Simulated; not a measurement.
All numbers below come from DFT PBE, scalar-relativistic, plane waves, PAW. All cells share a 420 eV cutoff and Γ-centred k meshes spaced at most about 0.3 Å⁻¹ (about 0.25 or finer for metals, 2π included). No spin polarisation.

All energies are static (0 K, no zero-point motion).

Problem. Order these relaxed structures of Zr₃PdSe₄ by energy, lowest first, with the energy over the lowest of them.
A. Space group I-43m (No. 217), cubic, a = 6.710 Å. Zr has 4 Se at 2.81 Å, 4 Se at 3.03 Å, 2 Pd at 3.35 Å and 4 Zr at 3.35 Å; Pd has 4 Se at 2.59 Å, 4 Se at 3.23 Å and 6 Zr at 3.35 Å; around Se lie 1 Pd at 2.59 Å, 3 Zr at 2.81 Å, 3 Zr at 3.03 Å, 1 Pd at 3.23 Å and 6 Se at 3.40 Å.
B. Space group R-3m (No. 166), trigonal, a = 4.737 Å, c = 23.165 Å. Zr on a site of symmetry 3m is surrounded by 8 Se at 2.83–3.00 Å, 3 Pd at 3.28 Å and 3 Zr at 3.41 Å; Zr on a site of symmetry -3m is surrounded by 8 Se at 2.75–2.85 Å and 6 Zr at 3.41 Å; around Pd lie 8 Se at 2.95–3.06 Å and 6 Zr at 3.28 Å; around Se on its first site lie 5 Zr at 2.75–2.92 Å, 3 Pd at 2.95 Å and 6 Se at 3.36–3.52 Å; 1 more site not described.

Solution. B (0 meV/atom), A (81 meV/atom). Counting Se atoms around Pd and Zr (those within 1.25 times the shortest such distance or 1.15 times the sum of covalent radii, 1.27 where that leaves under three; a plus sign parts nearer from farther groups): B has Zr 8, Pd 8; A has Zr 8, Pd 4+4. Both come from invented guesses. The lowest form computed isn't among them: it has Zr and Pd ordered on tungsten carbide sites, space group P-6m2 (No. 187), 20.3 Å³/atom and lies 23 meV/atom below the best shown.

Cells relaxed within their symmetry can be saddle points. Some types were kept out of the candidates beforehand, so the set may lack a known form.
